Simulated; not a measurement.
**BiTeBr: the cell at several levels of theory**

An exercise on one series of results from a longer session: the logs are not shown, and one member is left open.

The runs shown are made with an electronic-structure code. PAW datasets, plane waves, zero pressure. Values at 0 K without nuclear motion; spin polarisation is off, and the phase may be a hypothetical one.

## The cell

The sheet's in-plane cell has a = 4.139 Å, b = 4.139 Å (γ = 120.0°), and its outermost atoms lie 3.36 Å apart along the normal. Bi has 3 Br at 2.92 Å and 3 Te at 2.92 Å; Te has 3 Bi at 2.92 Å; Br has 3 Bi at 2.92 Å.

The structure in full:

```cif
data_structure
_symmetry_space_group_name_H-M 'P 1'
_symmetry_Int_Tables_number 1
_cell_length_a 4.1390
_cell_length_b 4.1390
_cell_length_c 18.0000
_cell_angle_alpha 90.000
_cell_angle_beta 90.000
_cell_angle_gamma 120.000
_cell_volume 267.05
loop_
_atom_site_label
_atom_site_type_symbol
_atom_site_fract_x
_atom_site_fract_y
_atom_site_fract_z
_atom_site_occupancy
Bi1 Bi 0.00000 0.00000 0.50000 1
Te1 Te 0.33333 0.66667 0.59344 1
Br1 Br 0.66667 0.33333 0.40656 1
```
The sheet repeats along a and b alone.

Set-up of the first run:

input.yaml

```yaml
crystal:
  lattice:
    - [4.13899754, 0.0, 0.0]
    - [-2.06949877, 3.5844770158, 0.0]
    - [0.0, 0.0, 18.0]
  atoms:
    - { symbol: Bi, position: [0.0, 0.0, 0.5] }
    - { symbol: Te, position: [0.3333333333, 0.6666666667, 0.5934351166] }
    - { symbol: Br, position: [0.6666666667, 0.3333333333, 0.4065648834] }
  periodic: [true, true, false]
kpoints:
  mp_grid: { grid: [6, 6, 1] }
hamiltonian:
  xc: pbe
scf:
  occupations: { method: fermi_dirac, width: 0.02 }
relax:
  f_tol: 0.005
  cell: {}
output:
  write_density: true
  write_potential: true
  elf: true
  volumetric_format: npy
```

The run is started by

```bash
$ dft run input.yaml --threads 4 --pin off --max-ram 5529MiB --backend cpu --events-out ev --progress --plain --runs-dir out
```

Among the steps run: Relaxing with PBE; r2SCAN: cell and atoms; Relaxing with PBEsol; LDA: cell and atoms; HSE06: cell and atoms.

One of the session's tables, all rows but one given; the rest of the session is left out.

```
 level  a (Å)  area (Å²/atom)
   PBE      ?               ?
r2SCAN  4.321           5.389
PBEsol  4.263           5.246
   LDA  4.218           5.135
 HSE06  4.316           5.378
```

Q: Estimate the row for PBE from the others.

The run gave: a (Å): 4.350; area (Å²/atom): 5.462. In the column «a (Å)» it is the highest.

The first relaxation changed the area by +10.4 % from the start. LDA gives the smallest cell and PBE the largest; they differ by 6.4 % in area, a mean of 3.1 % in length.

Caveats from the session: Warnings in the runs' records: xc potential rough in thin density, slab cell height set.

Wall times with 3 atoms in the input: PBEsol relaxation, 14 s; PBE relaxation, 16 s; LDA relaxation, 18 s; r2SCAN relaxation, 37 s; HSE06 relaxation, 8.9 min. They ran on 4 threads of Arm Neoverse V1. Each time covers all that its run computed. The hosts were shared, so the times are rough. The program was a development build.
